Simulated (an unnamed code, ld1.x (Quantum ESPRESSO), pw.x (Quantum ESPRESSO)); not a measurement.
## Equation-of-state test of one ultrasoft potential (tungsten (W))

```json
{
 "Element": "W (Z = 74)",
 "Generator": "ld1.x (Quantum ESPRESSO) 7.5",
 "Type": "ultrasoft",
 "Functional": "PBEsol",
 "Relativity": "scalar-relativistic",
 "Frozen core": "[Xe] 4f14",
 "Valence charge": "6",
 "Reference configuration": "5d4 6s2 6p0",
 "Partial waves": "6s (bound): rcut 2.85, rcutus 3.05 bohr; 6s channel at 1.55 Ry: rcut 2.85, rcutus 3.05 bohr; 6p (bound, empty): rcut 2.90, rcutus 3.95 bohr; 6p channel at 2.55 Ry: rcut 2.90, rcutus 3.95 bohr; 5d (bound): rcut 2.40, rcutus 2.65 bohr; 5d channel at 0.15 Ry: rcut 2.40, rcutus 2.65 bohr",
 "Local potential": "all-electron potential smoothed inside 2.75 bohr (lloc = -1)",
 "Core correction": "a·sin(br)/r model core inside 1.62 bohr",
 "Augmentation charge": "PSQ, inside the norm-conserving radii"
}
```

Atomic tests: cutoffs needed: 15 Ry and 21 Ry (the cutoffs (Ry, on a coarse ladder) from which the occupation-weighted sum of valence levels, in a spherical-Bessel basis at the reference potential, stays within 10 and 1 mRy of its value at 400 Ry); ghost test: no extra level below or beside the all-electron valence levels (s, p, d, f tested) (spherical-Bessel basis up to 400 Ry, 20 bohr box); largest excitation error: -145 meV (all-electron minus pseudo) for 5d3 6s0 6p0, out of 7 test configurations.

Crystal test: fcc W in pw.x 7.5, no spin, 14³ k-points, Fermi–Dirac smearing 0.01 Ry, cutoffs 40/320 Ry. The reference is all-electron LAPW (unnamed code) with the same functional, mesh and smearing; V0 and B0 come from Birch–Murnaghan fits to the pressures at five volumes. Errors are pseudo minus all-electron; Δ is the rms difference of the E(V) curves that follow from these fits, minima aligned, over ±6 % about the mean V0. Mesh and smearing are coarse, so the numbers serve the comparison and aren't converged zero-temperature values; the lattice is a test structure that the element need not adopt.

All-electron: a0 = 4.000 Å (V0 = 16.00 Å³/atom), B0 = 298.8 GPa.

Problem. How far does the potential miss the all-electron equation of state?

Solution. mean pressure error (GPa): +10.31; a0 (Å): 4.046; a0 error (%): +1.14; B0 error (%): -4.7; Δ (meV/atom): 35.2. The largest radius (3.95 bohr) exceeds half the bond length (2.67 bohr), so the spheres overlap, which is one possible source of error among others. This is a poor potential for the solid.

| V (Å³/atom) | P all-electron (GPa) | P pseudo (GPa) |
| --- | --- | --- |
| 15.195 | 17.15 | 28.52 |
| 15.595 | 8.12 | 19.01 |
| 15.995 | 0.14 | 10.49 |
| 16.395 | -6.90 | 2.87 |
| 16.795 | -13.11 | -3.93 |

Problem. At the middle volume, how do free energy and pressure move when the wave cutoff is lowered (ecutrho held at 320 Ry)?

Solution.

```
cutoff (Ry)  shift of F (meV/atom)  shift of P (GPa)
         18                   +8.8             -0.10
         24                   +3.0             -0.18
         32                   +0.8             +0.00
```

The 8 pw.x runs together took about 63 s on one core of a shared server CPU.
